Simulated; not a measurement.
## BiF3-type LaH3

Computed with an electronic-structure code (plane waves, PAW, 420 eV cutoff): PBE, scalar-relativistic, no spin polarisation, 10×10×10 k-mesh, Gaussian smearing of 0.05 eV; PAW files: the program's generated set soft_2.

```
La H
1.0
     0.00000    2.78572    2.78572
     2.78572    0.00000    2.78572
     2.78572    2.78572    0.00000
La H
1 3
Direct
  0.00000 0.00000 0.00000
  0.50000 0.50000 0.50000
  0.25000 0.25000 0.25000
  0.75000 0.75000 0.75000
```

The structure was built from a prototype; whether the compound forms in it isn't claimed.

The cell has space group Fm-3m (read at 0.01 Å). In it the stress is -0.11, -0.11, -0.11, 0.00, 0.00, 0.00 GPa and the largest force component 0.000 eV/Å. Each change below starts from this cell, without further relaxation. Stress is in GPa, positive in compression, in the order xx, yy, zz, yz, xz, xy; energies are counted from the cell above and are free energies with the smearing's entropy, which match forces and stress in a metal.

Question: One atom was moved along a Cartesian axis, and these forces appeared. Which atom, and about how far?
| atom | Fx (eV/Å) | Fy | Fz |
| --- | --- | --- | --- |
| La1 | 0.000 | -0.251 | 0.000 |
| H2 | 0.000 | -0.060 | 0.000 |
| H3 | 0.000 | 0.156 | 0.000 |
| H4 | 0.000 | 0.156 | 0.000 |

Answer: Atom 1 (La) is moved by 0.08 Å along y; the energy changes by 9.9 meV per cell.

Question: What happens when atom 2 (H) is moved by 0.12 Å along y?

Answer: The energy changes by 5.8 meV per cell, and the force on it along the shift is -0.098 eV/Å (−F/u = 0.82 eV/Å²). Stress: -0.04, 0.02, -0.04, 0.00, 0.00, 0.00.
```
atom  Fx (eV/Å)      Fy     Fz
 La1      0.000  -0.089  0.000
  H2      0.000  -0.098  0.000
  H3      0.000   0.094  0.000
  H4      0.000   0.094  0.000
```
In a harmonic crystal the energy would rise by −½F·u = ½ × 0.82 × 0.12² eV = 5.9 meV, which matches.

Question: What stress follows from an engineering strain of -1 % in xy, atoms carried along?

Answer: -0.09, -0.09, -0.11, 0.00, 0.00, 0.82 GPa; the energy changes by 1.1 meV per cell.
```tsv
atom	Fx (eV/Å)	Fy	Fz
La1	0.000	0.000	0.000
H2	0.000	0.000	0.000
H3	0.000	0.000	0.012
H4	0.000	0.000	-0.012
```
The change of the stress over the strain gives a clamped-atom stiffness of about 82 GPa for this component.
In a harmonic crystal the energy would rise by V(½Cε² − σ₀ε), with σ₀ the stress of the unstrained cell, = 1.1 meV, which matches.

Question: What stress follows from an engineering strain of 1 % in xy, atoms carried along?

Answer: -0.09, -0.09, -0.11, 0.00, 0.00, -0.82 GPa; the energy changes by 1.1 meV per cell.
```tsv
atom	Fx (eV/Å)	Fy	Fz
La1	0.000	0.000	0.000
H2	0.000	0.000	0.000
H3	0.000	0.000	-0.012
H4	0.000	0.000	0.012
```
The change of the stress over the strain gives a clamped-atom stiffness of about 82 GPa for this component.
In a harmonic crystal the energy would rise by V(½Cε² − σ₀ε), with σ₀ the stress of the unstrained cell, = 1.1 meV, which matches.

Question: All atoms and the cell are disturbed at random:
```xyz
4
Lattice="-0.0682 2.7677 2.8576 2.7972 0.0060 2.7834 2.8239 2.7202 -0.0207" Properties=species:S:1:pos:R:3 pbc="T T T"
La    0.0036    0.0555    0.0072
H     2.7772    2.7064    2.7572
H     1.4165    1.3322    1.4212
H     4.1319    4.1468    4.2449
```
Give the energy change, the stress and the forces.

Answer: 41.8 meV per cell; stress -1.41, -0.64, -1.36, -1.50, 2.78, 0.76 GPa. The gap on the mesh goes from zero (metallic) to 0.09 eV (close to the smearing width).
```tsv
atom	Fx (eV/Å)	Fy	Fz
La1	-0.024	-0.197	0.144
H2	-0.002	-0.005	0.066
H3	-0.090	0.224	-0.108
H4	0.116	-0.022	-0.102
```

Question: All atoms and the cell are disturbed at random:
```xyz
4
Lattice="-0.0396 2.8035 2.7782 2.7590 -0.0550 2.7935 2.7361 2.7960 -0.0321" Properties=species:S:1:pos:R:3 pbc="T T T"
La    0.0318    0.0686   -0.0498
H     2.6755    2.7344    2.8107
H     1.3565    1.3811    1.4278
H     4.1194    4.1326    4.1206
```
Give the energy change, the stress and the forces.

Answer: 27.2 meV per cell; stress -0.65, -0.83, -0.81, 1.09, 0.29, 1.70 GPa.
```tsv
atom	Fx (eV/Å)	Fy	Fz
La1	-0.037	-0.206	0.085
H2	0.046	-0.042	0.021
H3	0.048	0.101	-0.139
H4	-0.057	0.147	0.033
```

Scalar-relativistic only: spin–orbit splittings of the heavy atoms' levels are missing.

Time and hardware: 7 timed runs behind this (PBE single point; inputs of 4 atoms) needed 2.6 to 10 s of wall time each (median 2.8 s), on 2 threads of Arm Neoverse V2. Launch command: `dft run input.yaml --threads 2 --pin off --max-ram 2662MiB --backend cpu --events-out ev --progress --plain --runs-dir out`. The hosts were shared, and the program was a development build.
